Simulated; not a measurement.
## Levels of theory for PbFI (Janus 1T monolayer)

All numbers come from a PAW code. All values are calculated for a non-magnetic cell, which may be hypothetical.

A free-standing Janus 1T monolayer of PbFI, relaxed with r2SCAN. The sheet's in-plane cell has a = 4.220 Å, b = 4.220 Å (γ = 120.0°), and its outermost atoms lie 2.76 Å apart along the normal. Pb is surrounded by 3 F at 2.53 Å and 3 I at 3.20 Å; F is surrounded by 3 Pb at 2.53 Å; I is surrounded by 3 Pb at 3.20 Å.

```xyz
3
Lattice="4.2198 0.0000 0.0000 -2.1099 3.6545 0.0000 0.0000 0.0000 29.6057" Properties=species:S:1:pos:R:3 pbc="T T F"
Pb    0.0000    0.0000    9.4602
F     0.0000    2.4363   10.1476
I     2.1099    1.2182    7.3922
```
Two periodic directions, a and b.

Relaxed lattice by functional, symmetry kept:

| functional | k mesh | a (Å) | thickness (Å) |
| --- | --- | --- | --- |
| PBE | 12×12×1 | 4.243 | 2.83 |
| r2SCAN | 6×6×1 | 4.220 | 2.76 |
| PBEsol | 6×6×1 | 4.158 | 2.80 |
| LDA | 6×6×1 | 4.097 | 2.77 |
| HSE06 | 6×6×1 | 4.222 | 2.77 |

On this one geometry the levels give:
```json
{"level": "LDA", "k mesh": "12×12×1", "gap (eV)": "2.89", "kind": "direct", "edges": "Γ", "least direct gap (eV)": "2.89", "rough cost": "29 core-seconds"}
{"level": "PBE", "k mesh": "12×12×1", "gap (eV)": "3.02", "kind": "direct", "edges": "Γ", "least direct gap (eV)": "3.02", "rough cost": "40 core-seconds"}
{"level": "PBE+SOC", "k mesh": "12×12×1", "gap (eV)": "2.16", "kind": "indirect", "edges": "Γ → Γ–M (0.50)", "least direct gap (eV)": "2.34", "rough cost": "3 core-minutes"}
{"level": "r2SCAN", "k mesh": "12×12×1", "gap (eV)": "3.47", "kind": "direct", "edges": "Γ", "least direct gap (eV)": "3.47", "rough cost": "70 core-seconds"}
{"level": "r2SCANh", "k mesh": "6×6×1", "gap (eV)": "4.01", "kind": "direct", "edges": "Γ", "least direct gap (eV)": "4.01", "rough cost": "22 core-minutes"}
{"level": "HSE06", "k mesh": "6×6×1", "gap (eV)": "3.87", "kind": "direct", "edges": "Γ", "least direct gap (eV)": "3.87", "rough cost": "13 core-minutes"}
{"level": "PBE0", "k mesh": "6×6×1", "gap (eV)": "4.56", "kind": "direct", "edges": "Γ", "least direct gap (eV)": "4.56", "rough cost": "11 core-minutes"}
{"level": "Hartree-Fock", "k mesh": "6×6×1", "gap (eV)": "8.42", "kind": "direct", "edges": "Γ", "least direct gap (eV)": "8.42", "rough cost": "16 core-minutes"}
```
PBE: smearing of 0.02 eV; the others have fixed occupations.
Wave cutoffs: 420 eV, 500 eV (r2SCAN, r2SCANh).
Costs come from shared machines and give only the order; PBE's includes the band path. The runs had 4 threads of Arm Neoverse V2 (shared host).

HSE06 gives a direct gap of 3.87 eV at Γ. Spin-orbit coupling changes the PBE gap by -0.86 eV, to 2.16 eV, and turns it indirect.

r2SCAN covers 53 % of the step from PBE to HSE06, while HSE06 needs about 11 times r2SCAN's cost (on a coarser mesh). Spin-orbit coupling moves the least or the direct gap by up to 0.86 eV, so it has to be included where a tenth of an eV counts. The levels disagree on the kind of gap: direct with LDA, PBE, r2SCAN, r2SCANh, HSE06, PBE0, Hartree-Fock; indirect with PBE+SOC.

Only the levels marked +SOC include spin-orbit coupling.

The meshes of the hybrids are coarse, so their gaps aren't converged to the digits shown.
